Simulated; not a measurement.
Ga3O: from a trial structure to a relaxed crystal

These are results of DFT PBE, scalar-relativistic, plane waves, PAW, not measurements. Cutoff 420 eV, Γ-centred k mesh, Gaussian smearing, no spin polarisation in the final step.

Ga3O was placed on the anti-AlF3 structure type (R-3c, No. 167), with O in place of Al, Ga in place of F, at a guessed volume.

```yaml
crystal:
  lattice:
    - [2.82749, 1.63245, 4.75833]
    - [-2.82749, 1.63245, 4.75833]
    - [0.00000, -3.26490, 4.75833]
  atoms:
    - { symbol: Ga, position: [0.17750, 0.32250, 0.75000] }
    - { symbol: Ga, position: [0.75000, 0.17750, 0.32250] }
    - { symbol: Ga, position: [0.32250, 0.75000, 0.17750] }
    - { symbol: Ga, position: [0.82250, 0.67750, 0.25000] }
    - { symbol: Ga, position: [0.25000, 0.82250, 0.67750] }
    - { symbol: Ga, position: [0.67750, 0.25000, 0.82250] }
    - { symbol: O, position: [0.50000, 0.50000, 0.50000] }
    - { symbol: O, position: [0.00000, 0.00000, 0.00000] }
```

Cell and atoms relax at zero pressure; the relaxation can't lower the symmetry of the start. After a coarse first stage the cell is made exact in the group found at 0.06 Å.

Energies over the elements count from the elements' standard structures at the same level (O₂ as a molecule), with no empirical corrections.

(1) Describe the relaxed structure.

(2) What are its volume, energy, density and gap?

## Answers

(1) It keeps R-3c (No. 167), but not the shape of the type it started on. Conventional cell: a = 5.702 Å, c = 13.333 Å. Ga has 2 O at 2.31 Å; around O lie 6 Ga at 2.31 Å.

```
Ga O
1.0
     2.85109    1.64608    4.44444
    -2.85109    1.64608    4.44444
     0.00000   -3.29216    4.44444
Ga O
6 2
Direct
  0.04168 0.45832 0.75000
  0.75000 0.04168 0.45832
  0.45832 0.75000 0.04168
  0.95832 0.54168 0.25000
  0.25000 0.95832 0.54168
  0.54168 0.25000 0.95832
  0.50000 0.50000 0.50000
  0.00000 0.00000 0.00000
```

(2) The volume per atom is 15.64 Å³. The density is 5.98 g/cm³ and the energy over the elements is -0.36 eV/atom. The gap on the 12×12×12 mesh is 0 eV (a metal).

The final run used a 12×12×12 mesh on its 8-atom cell and 0.10 eV smearing. The k mesh leaves about 4 meV/atom of noise in metals. Symmetry constrained the relaxation, so the result can be a saddle point. The steps took of the order of 7 core-minutes in all.